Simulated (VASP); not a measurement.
Wanted: the native input for a VASP 6.6.1 run.

- Task: single point
- Functional: PBE
- Potentials or basis: VASP PAW PBE potentials, release 64 (Na_pv, H)
- Cutoff: 520 eV
- k mesh: 9 × 9 × 4
- Occupations: gaussian, width 0.02 eV
- Spin: no spin polarisation
- Dipole correction: no
- Further INCAR settings: ALGO = Normal; EDIFF = 1e-06; NBANDS = 18

The structure of NaH2 lies in POSCAR:

```
NaH2
1.0
    4.2949962292      0.0000000000      0.0000000000
   -2.1474981146      3.7195758437      0.0000000000
    0.0000000000      0.0000000000      6.9392998512
Na H
2 4
Direct
    0.6666666667      0.3333333333      0.2803687917
    0.6666666667      0.3333333333      0.7196312083
    0.0000000000      0.0000000000      0.9466621420
    0.6666666667      0.3333333333      0.0000000000
    0.0000000000      0.0000000000      0.0533378580
    0.0000000000      0.0000000000      0.5000000000
```

The cell was built by a generator and needn't be a form met in nature.

The cell isn't the ideal one: species swapped into the MgIn2 type (P-6m2, No. 187).

These files were run (other wordings do the same):

INCAR

```
PREC = Accurate ; ENCUT = 520
EDIFF = 1E-6 ; ISMEAR = 0
SIGMA = 0.02 ; LREAL = F
LASPH = T ; NELM = 100
ALGO = Normal ; ISIF = 2
LWAVE = F ; LCHARG = F
GGA = PE ; NBANDS = 18
```

KPOINTS

```
regular mesh
0
Gamma
  9 9 4
```

Potentials or basis: VASP PAW PBE potentials, release 64 (Na_pv, H).

The run is started by

```console
$ cat potpaw_PBE.64/Na_pv/POTCAR potpaw_PBE.64/H/POTCAR > POTCAR
$ mpirun -np 1 vasp_std > vasp.out
```

Results of the run:

| Quantity | Value |
| --- | --- |
| Pressure | 0.0 GPa |
| Largest force | 0.013 eV/Å |
| Band gap on the k mesh | 1.50 eV, direct |

Caveat: an odd mesh through Γ misses points on the zone boundary, where band edges often lie.

It took 25 s on 1 thread of Intel(R) Xeon(R) 6975P-C (Granite Rapids), with other jobs on the host, peak memory 0.24 GiB.
